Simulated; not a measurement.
Method: DFT PBE, scalar-relativistic, plane waves, PAW. All cells share a 420 eV cutoff and Γ-centred k meshes spaced at most about 0.3 Å⁻¹ (about 0.25 or finer for metals, 2π included). Cells run with spin keep no moment; the others have no spin polarisation.

These are static total energies at zero pressure.

Question: Which of these relaxed structures of Sc₃Ti₄O is the lowest in energy?
A. Space group P-3m1 (No. 164), trigonal, a = 3.055 Å, c = 17.640 Å. Sc on a site of symmetry 3m has 6 Sc at 3.05 Å, 3 Ti at 3.09 Å and 3 Sc at 3.30 Å; Sc on a site of symmetry -3m is surrounded by 6 Sc at 3.05 Å and 6 Sc at 3.30 Å; around Ti on its first site lie 3 O at 2.16 Å, 3 Ti at 2.86 Å and 9 Ti at 3.05 Å; around O lie 6 Ti at 2.16 Å; 1 more site not described.
B. Space group I4/mmm (No. 139), tetragonal, a = 3.359 Å, c = 24.830 Å. Sc on a site of symmetry 4mm has 1 O at 2.20 Å, 4 Ti at 3.01 Å, 8 Sc at 3.23–3.36 Å and 1 Ti at 3.31 Å; Sc on a site of symmetry 4/mmm is surrounded by 4 O at 2.37 Å and 12 Sc at 3.23–3.36 Å; Ti on its first site has 5 Ti at 2.79–2.86 Å, 4 Sc at 3.01 Å and 4 Ti at 3.36 Å; O has 2 Sc at 2.20 Å and 4 Sc at 2.37 Å; 1 more site not described.

Answer: B. The other, A, lies 83 meV/atom higher. Counting Sc or Ti atoms around O (for each partner element, those within 1.25 times its shortest distance or 1.15 times the sum of covalent radii, where it is the nearest in units of that sum or under 1.3): B has O 6; A has O 6. Both come from invented guesses.

A magnetic state wasn't ruled out in cells without spin, among them P-3m1. Cells relaxed within their symmetry can be saddle points. Some types were kept out of the candidates beforehand, so the set may lack a known form.
